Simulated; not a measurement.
# ZrS2: the cell at several levels of theory, part 2 of 2

The system is ZrS2 (1T monolayer), a generated structure that needn't be the ground state.

Plane waves. The steps go on from the part before.

### Step 3. Relaxation with r2SCAN

It starts from the cell of step 2.

Contents of input.yaml:

```yaml
crystal:
  lattice:
    - [3.6909353741, 0.0, 0.0]
    - [-1.845467687, 3.1964437977, 0.0]
    - [0.0, 0.0, 30.4369424968]
  atoms:
    - { symbol: Zr, position: [0.0, 0.0, 0.295693301] }
    - { symbol: S, position: [0.3333333333, 0.6666666667, 0.3431423024] }
    - { symbol: S, position: [0.6666666667, 0.3333333333, 0.2482442997] }
  periodic: [true, true, false]
kpoints:
  mp_grid: { grid: [12, 12, 1] }
hamiltonian:
  xc: r2scan
scf:
  occupations: { method: fermi_dirac, width: 0.02 }
relax:
  f_tol: 0.005
  cell: {}
output:
  write_density: true
  write_potential: true
  elf: true
  volumetric_format: npy
```

Output, shortened:

```text
[...]
Pseudopotentials: kind: paw
Pseudopotential: Zr, paw, valence charge 12, recommended cutoff 500 eV (meta_gga), Zr.paw
Pseudopotential: S, paw, valence charge 6, recommended cutoff 500 eV (meta_gga), S.paw
Functional definition: r2SCAN
[...]
Crystal: 3 atoms, lattice volume = 359.091 Å³
Basis set: ecut = 500 eV, 9159 PW (Γ), exchange–correlation on 108×108×900 points (64 copies of the dense FFT grid, shifted against one another)
Bands: 16, of which v1, the nominal top of the filled ones, is band 12 counted from 1 (11 counted from 0)
[...]
WARN: The output density's exchange-correlation potential varies sharply where the density is thin. Do not read a vacuum level from v_tot or v_xc, or from such a field of the output density. On a cell that repeats whose density bears no net charge and no dipole along the vacuum's axis use [...]
  F+E_penalty+E_count = -6011.99416469 eV   max|allowed force component| = 4.326e-4 eV/Å   (the final SCF, on the basis selected at the relaxed cell)
  cell:  # Å, volume = 359.4398 Å³
    - [3.69272738336741, -2.888164189022433e-11, -3.684958207514316e-135]
    - [-1.846363691658693, 3.197995723261055, 1.4095578211220618e-134]
    - [-3.038765236824457e-134, 1.1667556088761277e-133, 30.4369424968]
  atoms:
    - { symbol: Zr, position: [-4.766751572227818e-36, -8.368370820689042e-37, 0.2956933010333334] }
    - { symbol: S, position: [0.3333333333333334, 0.6666666666666669, 0.34284352504685583] }
    - { symbol: S, position: [0.6666666666666667, 0.3333333333333334, 0.24854307701981085] }
```

Wall time 8 s (1 × NVIDIA H100 80GB HBM3 with 2 threads of AMD EPYC 7R13 (Zen 3), shared host); peak host memory 1.7 GiB.

Step by step:

```csv
step,energy change (meV/atom),largest force (eV/Å),area (Å²/atom)
1,0.0,0.0961,3.933
2*,0.4,0.1433,3.943
3,-0.3,0.0004,3.936
4,-0.3,0.0004,3.936
```

A star marks a trial step that the optimiser took back.

The table lists every geometry solved, with passes on a fresh basis, whose energies don't compare exactly with the rows above.

```
                       before  after    change
                a (Å)   3.691  3.693   +0.05 %
       area (Å²/atom)   3.933  3.936   +0.10 %
shortest distance (Å)   2.574  2.570   -0.16 %
        thickness (Å)   2.888  2.870  -0.018 Å
```

### Step 4. PBEsol: cell and atoms

The cell of step 2 is the starting point.

Edit input.yaml of step 3 so:

```diff
@@ -13,3 +13,3 @@
 hamiltonian:
-  xc: r2scan
+  xc: pbesol
 scf:
@@ -19,6 +19 @@
   cell: {}
-output:
-  write_density: true
-  write_potential: true
-  elf: true
-  volumetric_format: npy
```

Output, shortened:

```text
[...]
[... 3 set-up lines as earlier in the session ...]
Functional definition: PBEsol
[...]
Crystal: 3 atoms, lattice volume = 359.091 Å³
Basis set: ecut = 420 eV, 7037 PW (Γ), exchange–correlation on 50×50×432 points (8 copies of the dense FFT grid, shifted against one another)
[...]
    - [3.6336470865020383, -2.8419557101016075e-11, 1.0973437848251513e-132]
    - [-1.8168235432264073, 3.1468306853122865, -2.165528045104428e-132]
    - [9.049139660330483e-132, -1.5395908972570523e-131, 30.4369424968]
  atoms:
    - { symbol: Zr, position: [-7.067837862460146e-35, 2.677878662418905e-35, 0.2956933010333334] }
    - { symbol: S, position: [0.33333333333333337, 0.6666666666666669, 0.3432516000595283] }
    - { symbol: S, position: [0.6666666666666666, 0.33333333333333337, 0.24813500200713828] }
```

Run time: 4.4 s. Hardware: 1 × NVIDIA H100 80GB HBM3 with 2 threads of AMD EPYC 7R13 (Zen 3), shared host; peak host memory 1.3 GiB.

Step by step:

```csv
step,energy change (meV/atom),largest force (eV/Å),area (Å²/atom)
1,0.0,0.2611,3.933
2,-5.5,0.2596,3.827
3,-7.4,0.0514,3.794
4,-7.6,0.0004,3.811
5,-7.5,0.0005,3.811
```

The table lists every geometry solved, with passes on a fresh basis, whose energies don't compare exactly with the rows above.

|  | before | after | change |
| --- | --- | --- | --- |
| a (Å) | 3.691 | 3.634 | -1.55 % |
| area (Å²/atom) | 3.933 | 3.811 | -3.08 % |
| shortest distance (Å) | 2.574 | 2.549 | -0.99 % |
| thickness (Å) | 2.888 | 2.895 | +0.007 Å |

### Step 5. LDA: cell and atoms

Start: the result of step 2.

Edit input.yaml of step 4 so:

```diff
@@ -13,3 +13,3 @@
 hamiltonian:
-  xc: pbesol
+  xc: lda
 scf:
```

Output:

```text
[... 4 set-up lines as earlier in the session ...]
Functional definition: SPW92
  exchange = slater_x
  correlation = pw_c
Crystal: 3 atoms, lattice volume = 359.091 Å³
Basis set: ecut = 420 eV, 7037 PW (Γ)
Bands: 16, of which v1, the nominal top of the filled ones, is band 12 counted from 1 (11 counted from 0)
[... 1 set-up line as earlier in the session ...]
Space group: P-3m1 (ITA 164), of the structure as read, at distance tolerance 7.1e-5 Å
k-points: 19 of 144
[... 3 set-up lines as earlier in the session ...]
PAW frozen core: Zr, regenerated for the run's functional, and the local potential with it (the file was generated under x = pbe(κ = 0.804, μ = 0.2195149727645171), c = pbe(β = 0.06672455060314922))
PAW frozen core: S, regenerated for the run's functional, and the local potential with it (the file was generated under x = pbe(κ = 0.804, μ = 0.2195149727645171), c = pbe(β = 0.06672455060314922))
[... 4 set-up lines as earlier in the session ...]
Functional: x = slater, c = lda
SCF iter   1: F=—  HF=-5821.078527 eV  |F-HF|=—  |Δ(HF+E_count)|=         —  Δρ=3.00e-3  dr2=5.00e-2  ethr=1.77e-3  ⟨swp⟩=13.8  Hψ=2851  notcnv=0
preconditioner: auto → none  [insulator: Δε(μ)=1.006 eV  Ē_g=7.513 eV  σ=0.020 eV  W_gap=1.00  n_scr=16 (ndim 8)  ℏωp=7.8 eV  f_vac=0.778  D(μ)=0.00/eV (n_scr^D=0)  ε∞_Penn≈2.1]
SCF iter   2: F=—  HF=-5821.081598 eV  |F-HF|=—  |Δ(HF+E_count)|=   3.07e-3  Δρ=2.41e-3  dr2=5.92e-2  ethr=2.08e-4  ⟨swp⟩=4.8  Hψ=994  notcnv=0
SCF iter   3: F=—  HF=-5821.070005 eV  |F-HF|=—  |Δ(HF+E_count)|=   1.16e-2  Δρ=1.03e-3  dr2=2.67e-3  ethr=2.08e-4  ⟨swp⟩=2.8  Hψ=513  notcnv=0
SCF iter   4: F=—  HF=-5821.069999 eV  |F-HF|=—  |Δ(HF+E_count)|=   6.30e-6  Δρ=3.01e-4  dr2=2.17e-4  ethr=1.11e-5  ⟨swp⟩=3.1  Hψ=627  notcnv=0
SCF iter   5: F=—  HF=-5821.070124 eV  |F-HF|=—  |Δ(HF+E_count)|=   1.25e-4  Δρ=5.30e-5  dr2=8.86e-6  ethr=9.06e-7  ⟨swp⟩=2.8  Hψ=568  notcnv=0
SCF iter   6: F=—  HF=-5821.070101 eV  |F-HF|=—  |Δ(HF+E_count)|=   2.29e-5  Δρ=2.45e-5  dr2=3.21e-6  ethr=3.69e-8  ⟨swp⟩=2.9  Hψ=664  notcnv=0
SCF iter   7: F=—  HF=-5821.070100 eV  |F-HF|=—  |Δ(HF+E_count)|=   9.46e-7  Δρ=1.09e-5  dr2=6.22e-7  ethr=1.34e-8  ⟨swp⟩=2.9  Hψ=580  notcnv=0
SCF iter   8: F=-5821.070100 eV  HF=-5821.070100 eV  |F-HF|=4.13e-8  |Δ(HF+E_count)|=   2.01e-7  Δρ=3.06e-6  dr2=4.98e-8  ethr=4.17e-10  ⟨swp⟩=4.8  Hψ=1696  notcnv=0
SCF 1 converged in 8 iterations: F = -5821.070100 eV  dr2 = 4.98e-8
relax step   1: F+E_penalty+E_count = -5821.07009978 eV  Δ(F+E_penalty+E_count) = +0.000e0 eV  max|allowed force component| = 4.849e-1 eV/Å  Δτ_max = 0.0000 Å  P = -3.228 N/m  Ω = 359.091 Å³  fix = [c, alpha, beta]  reactions: c +0.000 N/m  (8 SCF iters, dr2 threshold 1.00e-7 eV, accepted)
Crystal: 3 atoms, lattice volume = 345.356 Å³
Basis set: ecut = 420 eV, 6653 PW (Γ)
[... 2 set-up lines as earlier in the session ...]
iter 1 solved again at ethr=3.93e-4 eV; its pass at ethr=3.10e-3 eV (dr2=9.43e-2 eV) is discarded
SCF iter   1: F=—  HF=-5821.125786 eV  |F-HF|=—  |Δ(HF+E_count)|=         —  Δρ=2.61e-3  dr2=1.04e-1  ethr=3.93e-4  ⟨swp⟩=2.0  Hψ=3029  notcnv=0
eigensolver tolerance schedule calibrated: the retry pair's looser diagonalisation under-reported the residual by θ = 0.09 (0.10/decade); ethr = c·dr2/N_el runs at the constant in force after the calibration composes with the one it found (an armed cap, an earlier calibration), c = 9.8e-2
preconditioner: auto → none  [insulator: Δε(μ)=1.114 eV  Ē_g=7.873 eV  σ=0.020 eV  W_gap=1.00  n_scr=16 (ndim 8)  ℏωp=8.0 eV  f_vac=0.779  D(μ)=0.00/eV (n_scr^D=0)  ε∞_Penn≈2.0]
SCF iter   2: F=—  HF=-5821.133431 eV  |F-HF|=—  |Δ(HF+E_count)|=   7.64e-3  Δρ=3.23e-3  dr2=1.43e-1  ethr=3.93e-4  ⟨swp⟩=3.5  Hψ=635  notcnv=0
SCF iter   3: F=—  HF=-5821.103495 eV  |F-HF|=—  |Δ(HF+E_count)|=   2.99e-2  Δρ=5.03e-4  dr2=2.14e-3  ethr=3.93e-4  ⟨swp⟩=3.5  Hψ=702  notcnv=0
SCF iter   4: F=—  HF=-5821.102989 eV  |F-HF|=—  |Δ(HF+E_count)|=   5.06e-4  Δρ=1.63e-4  dr2=7.88e-5  ethr=8.79e-6  ⟨swp⟩=3.5  Hψ=757  notcnv=0
SCF iter   5: F=—  HF=-5821.102950 eV  |F-HF|=—  |Δ(HF+E_count)|=   3.95e-5  Δρ=5.31e-5  dr2=1.56e-5  ethr=3.23e-7  ⟨swp⟩=3.2  Hψ=647  notcnv=0
SCF iter   6: F=—  HF=-5821.102945 eV  |F-HF|=—  |Δ(HF+E_count)|=   4.24e-6  Δρ=1.32e-5  dr2=6.38e-7  ethr=6.40e-8  ⟨swp⟩=3.2  Hψ=646  notcnv=0
SCF iter   7: F=-5821.102945 eV  HF=-5821.102945 eV  |F-HF|=1.81e-8  |Δ(HF+E_count)|=   1.46e-7  Δρ=2.42e-6  dr2=2.31e-8  ethr=1.23e-9  ⟨swp⟩=6.8  Hψ=1415  notcnv=0
SCF 2 converged in 7 iterations: F = -5821.102945 eV  dr2 = 2.31e-8
relax step   2: F+E_penalty+E_count = -5821.10294528 eV  Δ(F+E_penalty+E_count) = -3.285e-2 eV  max|allowed force component| = 5.418e-1 eV/Å  Δτ_max = 0.0556 Å  P = +1.046 N/m  Ω = 345.356 Å³  energy of the carried Pulay correction = +2.965e-4 eV  fix = [c, alpha, beta]  reactions: c +0.000 N/m  (7 SCF iters, dr2 threshold 3.00e-7 eV, accepted)
Crystal: 3 atoms, lattice volume = 342.469 Å³
Basis set: ecut = 420 eV, 6569 PW (Γ)
iter 1 solved again at ethr=9.01e-5 eV; its pass at ethr=3.10e-3 eV (dr2=2.16e-2 eV) is discarded
SCF iter   1: F=—  HF=-5821.132787 eV  |F-HF|=—  |Δ(HF+E_count)|=         —  Δρ=1.35e-3  dr2=2.05e-2  ethr=9.01e-5  ⟨swp⟩=2.4  Hψ=2786  notcnv=0
preconditioner: auto → none  [insulator: Δε(μ)=0.986 eV  Ē_g=7.891 eV  σ=0.020 eV  W_gap=1.00  n_scr=16 (ndim 8)  ℏωp=8.0 eV  f_vac=0.776  D(μ)=0.00/eV (n_scr^D=0)  ε∞_Penn≈2.0]
SCF iter   2: F=—  HF=-5821.135246 eV  |F-HF|=—  |Δ(HF+E_count)|=   2.46e-3  Δρ=1.58e-3  dr2=3.41e-2  ethr=8.55e-5  ⟨swp⟩=4.0  Hψ=683  notcnv=0
SCF iter   3: F=—  HF=-5821.128804 eV  |F-HF|=—  |Δ(HF+E_count)|=   6.44e-3  Δρ=3.96e-4  dr2=1.18e-3  ethr=8.55e-5  ⟨swp⟩=3.2  Hψ=562  notcnv=0
SCF iter   4: F=—  HF=-5821.128435 eV  |F-HF|=—  |Δ(HF+E_count)|=   3.69e-4  Δρ=8.34e-5  dr2=3.61e-5  ethr=4.90e-6  ⟨swp⟩=3.2  Hψ=640  notcnv=0
SCF iter   5: F=—  HF=-5821.128415 eV  |F-HF|=—  |Δ(HF+E_count)|=   2.05e-5  Δρ=4.17e-5  dr2=5.96e-6  ethr=1.50e-7  ⟨swp⟩=3.4  Hψ=666  notcnv=0
SCF iter   6: F=—  HF=-5821.128414 eV  |F-HF|=—  |Δ(HF+E_count)|=   8.21e-7  Δρ=1.34e-5  dr2=1.18e-6  ethr=2.48e-8  ⟨swp⟩=2.6  Hψ=586  notcnv=0
SCF iter   7: F=-5821.128413 eV  HF=-5821.128414 eV  |F-HF|=1.65e-7  |Δ(HF+E_count)|=   2.90e-7  Δρ=5.29e-6  dr2=1.82e-7  ethr=1.25e-9  ⟨swp⟩=6.4  Hψ=1369  notcnv=0
SCF 3 converged in 7 iterations: F = -5821.128413 eV  dr2 = 1.82e-7
relax step   3: F+E_penalty+E_count = -5821.12841345 eV  Δ(F+E_penalty+E_count) = -2.547e-2 eV  max|allowed force component| = 3.763e-2 eV/Å  Δτ_max = 0.0561 Å  P = -0.064 N/m  Ω = 342.469 Å³  energy of the carried Pulay correction = +3.603e-4 eV  fix = [c, alpha, beta]  reactions: c -0.000 N/m  (7 SCF iters, dr2 threshold 3.00e-7 eV, accepted)
Crystal: 3 atoms, lattice volume = 342.718 Å³
iter 1 solved again at ethr=3.43e-7 eV; its pass at ethr=3.10e-3 eV (dr2=8.24e-5 eV) is discarded
SCF iter   1: F=—  HF=-5821.128552 eV  |F-HF|=—  |Δ(HF+E_count)|=         —  Δρ=9.07e-5  dr2=8.87e-5  ethr=3.43e-7  ⟨swp⟩=3.5  Hψ=2643  notcnv=0
preconditioner: auto → none  [insulator: Δε(μ)=0.962 eV  Ē_g=7.855 eV  σ=0.020 eV  W_gap=1.00  n_scr=16 (ndim 8)  ℏωp=8.0 eV  f_vac=0.777  D(μ)=0.00/eV (n_scr^D=0)  ε∞_Penn≈2.0]
SCF iter   2: F=—  HF=-5821.128562 eV  |F-HF|=—  |Δ(HF+E_count)|=   1.00e-5  Δρ=1.03e-4  dr2=1.45e-4  ethr=3.43e-7  ⟨swp⟩=3.0  Hψ=579  notcnv=0
SCF iter   3: F=—  HF=-5821.128533 eV  |F-HF|=—  |Δ(HF+E_count)|=   2.83e-5  Δρ=2.29e-5  dr2=1.55e-6  ethr=3.43e-7  ⟨swp⟩=3.0  Hψ=519  notcnv=0
SCF iter   4: F=—  HF=-5821.128533 eV  |F-HF|=—  |Δ(HF+E_count)|=   4.01e-7  Δρ=7.77e-6  dr2=2.58e-7  ethr=6.47e-9  ⟨swp⟩=3.2  Hψ=656  notcnv=0
SCF iter   5: F=-5821.128533 eV  HF=-5821.128533 eV  |F-HF|=3.76e-9  |Δ(HF+E_count)|=   6.41e-8  Δρ=2.26e-6  dr2=8.70e-9  ethr=3.69e-10  ⟨swp⟩=6.6  Hψ=1407  notcnv=0
SCF 4 converged in 5 iterations: F = -5821.128533 eV  dr2 = 8.70e-9
relax step   4: F+E_penalty+E_count = -5821.12853291 eV  Δ(F+E_penalty+E_count) = -1.195e-4 eV  max|allowed force component| = 9.418e-5 eV/Å  Δτ_max = 0.0038 Å  P = -0.005 N/m  Ω = 342.718 Å³  energy of the carried Pulay correction = +3.548e-4 eV  fix = [c, alpha, beta]  reactions: c -0.000 N/m  (5 SCF iters, dr2 threshold 8.85e-8 eV, accepted)
[... 1 set-up line as earlier in the session ...]
iter 1 solved again at ethr=9.53e-8 eV; its pass at ethr=3.10e-3 eV (dr2=2.29e-5 eV) is discarded
SCF iter   1: F=—  HF=-5821.128255 eV  |F-HF|=—  |Δ(HF+E_count)|=         —  Δρ=1.57e-5  dr2=9.70e-8  ethr=9.53e-8  ⟨swp⟩=5.6  Hψ=4360  notcnv=0
preconditioner: auto → none  [insulator: Δε(μ)=0.964 eV  Ē_g=7.858 eV  σ=0.020 eV  W_gap=1.00  n_scr=16 (ndim 8)  ℏωp=8.0 eV  f_vac=0.776  D(μ)=0.00/eV (n_scr^D=0)  ε∞_Penn≈2.0]
SCF iter   2: F=—  HF=-5821.128227 eV  |F-HF|=—  |Δ(HF+E_count)|=   2.86e-5  Δρ=7.82e-6  dr2=2.38e-8  ethr=4.04e-10  ⟨swp⟩=4.4  Hψ=825  notcnv=0
SCF iter   3: F=—  HF=-5821.128227 eV  |F-HF|=—  |Δ(HF+E_count)|=   3.90e-8  Δρ=1.45e-6  dr2=3.07e-8  ethr=9.90e-11  ⟨swp⟩=3.4  Hψ=625  notcnv=0
SCF iter   4: F=—  HF=-5821.128227 eV  |F-HF|=—  |Δ(HF+E_count)|=   6.11e-9  Δρ=4.57e-7  dr2=5.23e-10  ethr=9.90e-11  ⟨swp⟩=2.3  Hψ=444  notcnv=0
SCF iter   5: F=-5821.128227 eV  HF=-5821.128227 eV  |F-HF|=1.18e-11  |Δ(HF+E_count)|=  9.09e-12  Δρ=1.53e-7  dr2=1.61e-11  ethr=1.00e-12  ⟨swp⟩=10.8  Hψ=2986  notcnv=0
SCF 5 converged in 5 iterations: F = -5821.128227 eV  dr2 = 1.61e-11
relax step   5: F+E_penalty+E_count = -5821.12822671 eV  Δ(F+E_penalty+E_count) = +3.062e-4 eV  max|allowed force component| = 2.236e-4 eV/Å  Δτ_max = 0.0000 Å  P = -0.007 N/m  Ω = 342.718 Å³  fix = [c, alpha, beta]  reactions: c -0.000 N/m  stress off target by 6.96e-3 N/m on what of the cell is left free  SCF on the basis re-selected at this cell (its energy is not comparable with the rows above)  (5 SCF iters)
basis re-selected at this cell: Δ(F+E_penalty+E_count) = +3.062e-4 eV, ΔP = -0.002 N/m vs the last step (what re-selecting the basis moved, of the pressure what is left beyond the Pulay correction that the steps carried, after the strain that the cell walked since its last selection, with what the two solves' SCF thresholds leave and, on support functions, any second-order correction that the steps lacked; it is no measure of the basis error at this ecutwfc). This SCF's stress stands 6.96e-3 N/m from its target on what of the cell is left free (relax.cell.stress_2d_tol is 5.00e-2 N/m) and its largest allowed force component is 2.24e-4 eV/Å (relax.f_tol is 5.00e-3 eV/Å): within both
SCF converged after 5 iterations
Free energy (F): -5821.128227 eV
Harris-Foulkes:  -5821.128227 eV  (|F-HF|=1.18e-11)
Internal energy: -5821.128227 eV  (E = F + TS)
E sigma→0 (E₀):  -5821.128227 eV
Fermi energy:    -6.019704 eV
--- Per-component energies (eV) ---
  E_band       = -487.852767
  E_kinetic    = 549.578685
  E_local      = -30036.095759  (includes V_loc(G=0)·N_el)
  E_nonlocal   = 140.957853
  E_hartree    = 14659.456549
  E_xc         = -354.137185
  E_vxc        = -367.505799  (∫ρ·V_xc dr)
  E_paw        = -3986.172442  (= ΣΔE_a)
  E_vpaw       = -93.700926  (= ΣTr[D̂ρ^β])
  E_aug_tail   = 0.000024  (compensation charges beyond the density's cutoff)
  E_ewald      = 13204.607253
  E_core_change = 0.676796  (= ΣΔE_core)
  E_smearing   = -0.000000  (= −TS)
  E_closure    = 0.000000  (closes the sum)
  Σ components = -5821.128227   (vs F -5821.128227, Δ=0.00e0)
--- Forces (eV/Å), atoms counted from 1 ---
  atom   1  Zr     0.00000000     0.00000000     0.00000000
  atom   2  S      0.00000000    -0.00000000     0.00022363
  atom   3  S     -0.00000000     0.00000000    -0.00022363
  max |Σ_I F_I| component: 3.70e-17 eV/Å
--- 2D stress c σ (N/m, compression-positive) ---
       -0.006962       0.000000      -0.000000
        0.000000      -0.006962       0.000000
       -0.000000       0.000000      -0.000000
  P = ½ c Tr σ = -0.0070 N/m
--- Band table (eV; the first three rows and the last of 19) ---
  k-point 0: bands = ["-55.1176", "-33.2740", "-33.0963", "-33.0963", "-19.0906", "-17.8261", "-10.4841", "-9.2604", "-9.2604", "-7.4957", "-6.4965", "-6.4965", "-4.9315", "-4.9315", "-3.9873", "-1.1423"]
  k-point 1: bands = ["-55.1160", "-33.2691", "-33.1189", "-33.1010", "-19.0113", "-17.8388", "-10.3876", "-9.4348", "-9.2130", "-7.2999", "-7.0140", "-6.7291", "-4.8499", "-4.6507", "-3.8778", "-1.5684"]
  k-point 2: bands = ["-55.1114", "-33.2557", "-33.1799", "-33.1141", "-18.7911", "-17.8715", "-10.1291", "-9.7210", "-9.0977", "-8.0118", "-7.1272", "-7.0108", "-4.9259", "-4.1256", "-3.5971", "-1.9919"]
  k-point 18: bands = ["-55.0894", "-33.3206", "-33.3206", "-33.1904", "-17.8030", "-17.8030", "-9.9521", "-9.9521", "-9.7836", "-8.4310", "-8.4310", "-8.1655", "-4.1469", "-3.3397", "-3.3397", "-1.0718"]
--- Relaxed structure (4 steps of the walk, 4 accepted, 1 SCFs on fresh bases) ---
  F+E_penalty+E_count = -5821.12822671 eV   max|allowed force component| = 2.236e-4 eV/Å   (the final SCF, on the basis selected at the relaxed cell)
  cell:  # Å, volume = 342.7180 Å³
    - [3.605808334371498, -2.8201821442367456e-11, -3.733448055191269e-131]
    - [-1.8029041671613257, 3.1227216187574713, 6.642026592816827e-131]
    - [-3.078751921983819e-130, 4.547103555766419e-130, 30.4369424968]
  atoms:
    - { symbol: Zr, position: [6.403787153261369e-35, 3.0962972035534987e-35, 0.2956933010333334] }
    - { symbol: S, position: [0.33333333333333337, 0.6666666666666667, 0.3430328443931213] }
    - { symbol: S, position: [0.6666666666666666, 0.33333333333333337, 0.24835375767354534] }
```

Wall time 4.5 s (1 × NVIDIA H100 80GB HBM3 with 2 threads of AMD EPYC 7R13 (Zen 3), shared host); peak host memory 1.3 GiB.

Ionic steps:

```csv
step,energy change (meV/atom),largest force (eV/Å),area (Å²/atom)
1,0.0,0.4849,3.933
2,-10.9,0.5418,3.782
3,-19.4,0.0376,3.751
4,-19.5,0.0001,3.753
5,-19.4,0.0002,3.753
```

The table lists every geometry solved, with passes on a fresh basis, whose energies don't compare exactly with the rows above.

|  | before | after | change |
| --- | --- | --- | --- |
| a (Å) | 3.691 | 3.606 | -2.31 % |
| area (Å²/atom) | 3.933 | 3.753 | -4.56 % |
| shortest distance (Å) | 2.574 | 2.532 | -1.65 % |
| thickness (Å) | 2.888 | 2.882 | -0.007 Å |

### Step 6. Relaxation with HSE06

It starts from the cell of step 3.

Contents of input.yaml:

```yaml
crystal:
  lattice:
    - [3.6927273834, 0.0, 0.0]
    - [-1.8463636917, 3.1979957233, 0.0]
    - [0.0, 0.0, 30.4369424968]
  atoms:
    - { symbol: Zr, position: [0.0, 0.0, 0.295693301] }
    - { symbol: S, position: [0.3333333333, 0.6666666667, 0.342843525] }
    - { symbol: S, position: [0.6666666667, 0.3333333333, 0.248543077] }
  periodic: [true, true, false]
kpoints:
  mp_grid: { grid: [6, 6, 1] }
hamiltonian:
  xc: hse06
scf:
  occupations: { method: fermi_dirac, width: 0.02 }
relax:
  f_tol: 0.005
  cell: {}
output:
  write_density: true
  write_potential: true
  elf: true
  volumetric_format: npy
```

Output, shortened:

```text
[...]
[... 3 set-up lines as earlier in the session ...]
Functional definition: HSE06
[...]
Crystal: 3 atoms, lattice volume = 359.440 Å³
Basis set: ecut = 420 eV, 7061 PW (Γ), exchange–correlation on 50×50×432 points (8 copies of the dense FFT grid, shifted against one another)
[...]
  cell:  # Å, volume = 357.0049 Å³
    - [3.680198891524065, 0.0, -6.141530230879255e-83]
    - [-1.8400994457620325, 3.187145731039172, -1.9936889026143313e-82]
    - [-5.062095927232627e-82, -2.1897547923352385e-81, 30.4369424968]
  atoms:
    - { symbol: Zr, position: [-5.608322075981204e-35, -1.9447020311701352e-35, 0.295693301] }
    - { symbol: S, position: [0.3333333333333333, 0.6666666666666666, 0.34272109804950385] }
    - { symbol: S, position: [0.6666666666666666, 0.3333333333333333, 0.2486655039504961] }
```

It took 75 s on 1 × NVIDIA H100 80GB HBM3 with 2 threads of AMD EPYC 7R13 (Zen 3), shared host; peak host memory 3.4 GiB.

The steps:

```csv
step,energy change (meV/atom),largest force (eV/Å),area (Å²/atom)
1,0.0,0.1116,3.936
2,-0.1,0.1357,3.915
3,-0.7,0.0005,3.910
4,-0.7,0.0005,3.910
```

The table lists every geometry solved, with passes on a fresh basis, whose energies don't compare exactly with the rows above.

|  | before | after | change |
| --- | --- | --- | --- |
| a (Å) | 3.693 | 3.680 | -0.34 % |
| area (Å²/atom) | 3.936 | 3.910 | -0.68 % |
| shortest distance (Å) | 2.570 | 2.562 | -0.31 % |
| thickness (Å) | 2.870 | 2.863 | -0.007 Å |

### Step 7. Results

This closing draws on all 2 parts.

```
 level  a (Å)  area (Å²/atom)  SCF geometries
   PBE  3.691           3.933               7
r2SCAN  3.693           3.936               4
PBEsol  3.634           3.811               5
   LDA  3.606           3.753               5
 HSE06  3.680           3.910               4
```

What this shows: The first relaxation changed the area by -18.3 % from the start. The area runs from LDA (least) to r2SCAN (most), a spread of 4.9 %, or 2.4 % in length if all axes shared it alike. LDA's area lies 4.6 % below PBE's. The meshes differ: PBE 6×6×1, r2SCAN 12×12×1, PBEsol 12×12×1, LDA 12×12×1, HSE06 6×6×1.
